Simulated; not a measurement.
The cell is an ordered 8-atom cell of ZnSnN2 on the wurtzite lattice (Pmc2_1); cell and atoms were relaxed with r2SCAN. The symmetry is Pmc2_1 (No. 26, orthorhombic); a = 3.375 Å, b = 5.821 Å, c = 5.472 Å in the conventional setting, 13.44 Å³ an atom. Zn has 4 N at 2.03–2.05 Å; Sn has 4 N at 2.07–2.08 Å; N has 2 Zn at 2.03–2.05 Å and 2 Sn at 2.07 Å; N has 2 Zn at 2.05 Å and 2 Sn at 2.07–2.08 Å.

```xyz
8
Lattice="3.3752 0.0000 0.0000 0.0000 5.8214 0.0000 0.0000 0.0000 5.4717" Properties=species:S:1:pos:R:3 pbc="T T T"
Zn    0.0000    1.9338    0.0093
Sn    1.6876    4.8182    0.0010
Sn    1.6876    1.0032    2.7369
Zn    0.0000    3.8876    2.7451
N     0.0000    1.9724    3.4299
N     1.6876    4.8558    3.3994
N     1.6876    0.9656    0.6635
N     0.0000    3.8490    0.6941
```

The questions ask for values computed with a PAW code on this geometry. (Calculated; non-magnetic; the phase may be known or hypothetical.)

(1) What gap does PBE give, and where are the band edges?

(2) What does PBE+SOC give for the gap (8×4×6 mesh)?

(3) Estimate the gap with r2SCAN on 8×4×6.

(4) Estimate the gap with HSE06 on 4×4×4.

(5) What does PBE0 give for the gap (4×4×4 mesh)?

Results:

(1) The PBE gap is direct at Γ: 0.17 eV.

(2) PBE+SOC gives a direct gap of 0.17 eV at Γ. The gap differs by 0.00 eV from PBE's.

(3) With r2SCAN the gap is 0.47 eV and direct, at Γ. The gap differs by +0.30 eV from PBE's.

(4) The HSE06 gap is direct at Γ: 1.30 eV. The gap differs by +1.13 eV from PBE's.

(5) PBE0 gives a direct gap of 1.94 eV at Γ. The gap differs by +1.77 eV from PBE's.

Only the levels marked +SOC include spin-orbit coupling.

The meshes of the hybrids are coarse, so their gaps aren't converged to the digits shown.

Time and hardware: 7 timed runs behind this (inputs of 8 atoms) took 5.7 to 70 s of wall time each (median 50 s), on 2 threads of AMD EPYC 7R13 (Zen 3), plus one NVIDIA H100 GPU for 3 of the runs. Of these: PBE band structure, 20 s on 2 threads; HSE06 single point, 50 s on one NVIDIA H100 GPU, with 2 threads; PBE0 single point, 54 s on one NVIDIA H100 GPU, with 2 threads; PBE relaxation, 70 s on 2 threads. This isn't a like-for-like benchmark. The hosts were shared with other jobs. The program was a development build.
